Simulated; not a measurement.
A trial structure of Be3ZnTe4 was built thus: species swapped into a database cell of Cu3AsSe4 (I-42m, No. 121), with Be on the Cu sites, Zn on the As sites and Te on the Se sites. Lengths were set from tabulated atomic sizes, so they are only a guess.

```cif
data_structure
_symmetry_space_group_name_H-M 'P 1'
_symmetry_Int_Tables_number 1
_cell_length_a 6.7736
_cell_length_b 6.7736
_cell_length_c 6.7736
_cell_angle_alpha 131.598
_cell_angle_beta 131.598
_cell_angle_gamma 70.864
_cell_volume 170.22
loop_
_atom_site_label
_atom_site_type_symbol
_atom_site_fract_x
_atom_site_fract_y
_atom_site_fract_z
_atom_site_occupancy
Be1 Be 0.25000 0.75000 0.50000 1
Be2 Be 0.75000 0.25000 0.50000 1
Be3 Be 0.50000 0.50000 0.00000 1
Zn1 Zn 0.00000 0.00000 0.00000 1
Te1 Te 0.87509 0.38260 0.00000 1
Te2 Te 0.12491 0.12491 0.50751 1
Te3 Te 0.38260 0.87509 0.00000 1
Te4 Te 0.61740 0.61740 0.49249 1
```

The calculation used an electronic-structure code, DFT PBE, scalar-relativistic, plane waves, PAW. Cutoff 420 eV, Gaussian smearing, Γ-centred meshes. Cell and atoms relax first on a coarse mesh, the cell is then made exact in the group found at 0.06 to 0.08 Å, and last on a converged mesh; the steps can't lower the symmetry of their start. No spin polarisation.

A guess keeps its type if space group and coordination stay and the shape of the cell changes little (axis ratios within about 15 %, angles within 6°); the volume may change.

Q: Will the relaxed cell still be of the starting type?

A: It keeps its type. The symmetry stays I-42m (No. 121). The volume per atom grows by 14.1 %, from 21.3 to 24.3 Å³. The shortest distance goes from 2.38 Å (Be–Te) to 2.45 Å (Be–Te). The ratio c/a of the conventional cell changes by a factor of 1.00. Counting neighbours within 15 % of an atom's shortest distance, the start has Be 4, Te 4, Zn 4 and the end Be 4, Te 4, Zn 4.

The last run used an 8×8×8 mesh for its 8-atom cell and Gaussian smearing of 0.02 eV. Spin–orbit coupling, which can matter for Te, is left out. A later test with randomly moved atoms came back to the same energy, though modes that don't fit the test's cell weren't probed.

Of two of the runs behind this (PBE cell relaxation; inputs of 8 atoms), the shorter took 22 s of wall time and the longer 1.9 min, on one thread of Intel Xeon 6975P-C (Granite Rapids). Launch command: `dft run input.yaml --threads 1 --pin off --max-ram 2560MiB --backend cpu --events-out ev --progress --plain --runs-dir out`. The hosts were shared, and the program was a development build.
